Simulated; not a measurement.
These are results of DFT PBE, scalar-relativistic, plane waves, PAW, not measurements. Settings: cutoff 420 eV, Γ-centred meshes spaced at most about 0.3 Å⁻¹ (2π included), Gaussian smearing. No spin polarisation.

All energies are static (0 K, no zero-point motion).

Two forms of MgZn2O3 were relaxed alike.

A.

```xyz
6
Lattice="3.2676 0.0000 0.0000 -1.6338 2.8299 0.0000 0.0000 0.0000 7.9658" Properties=species:S:1:pos:R:3 pbc="T T T"
Mg    0.0000    0.0000    7.9431
Zn    1.6338    0.9433    5.3254
Zn    0.0000    1.8866    2.6551
O     1.6338    0.9433    7.3237
O     0.0000    1.8866    4.6527
O     0.0000    0.0000    1.9720
```

B.

```xyz
6
Lattice="3.0479 0.0000 0.0000 -1.5240 2.6396 0.0000 0.0000 0.0000 7.4380" Properties=species:S:1:pos:R:3 pbc="T T T"
Mg    0.0000    0.0000    0.0000
Zn    0.0000    1.7597    4.9733
Zn    1.5240    0.8799    2.4647
O     0.0000    1.7597    1.1941
O     1.5240    0.8799    6.2439
O     0.0000    0.0000    3.7190
```

Question: Which would you expect to be lower, and how large is the difference?

Answer: A is lower, by 68 meV/atom. A has Mg and Zn ordered on zinc blende sites, space group P3m1 (No. 156), 12.3 Å³/atom and a gap of 1.24 eV on its mesh; B has Mg and Zn ordered on rock salt sites, space group P-3m1 (No. 164), 10.0 Å³/atom and a gap of 1.74 eV. Counting O atoms around Mg and Zn (those within 1.25 times the shortest such distance or 1.15 times the sum of covalent radii), A has Mg 4, Zn 4 and B has Mg 6, Zn 6. The lower one is the more open, so pressure narrows the difference. In A, Mg is surrounded by 4 O at 1.99 Å; around Zn on its first site lie 4 O at 2.00 Å; O on its first site is surrounded by 3 Mg at 1.99 Å and 1 Zn at 2.00 Å; 3 more sites not described. In B, Mg is surrounded by 6 O at 2.13 Å; around Zn lie 6 O at 2.16–2.17 Å; around O on a site of symmetry 3m lie 3 Mg at 2.13 Å and 3 Zn at 2.17 Å; 1 more site not described. Origin: A, invented; B, reached from a Materials Project cell. Shaken at random and relaxed again, A came back. The lowest form computed isn't among them: it has Mg and Zn ordered on wurtzite sites, space group Cmc2_1 (No. 36), 12.3 Å³/atom and lies 15 meV/atom below the best shown.

Kohn–Sham gaps at this level usually fall short of measured ones. Cells without such a test can be saddle points. Some structure types and database cells were kept out of the candidates from the start, so a known form may be missing.
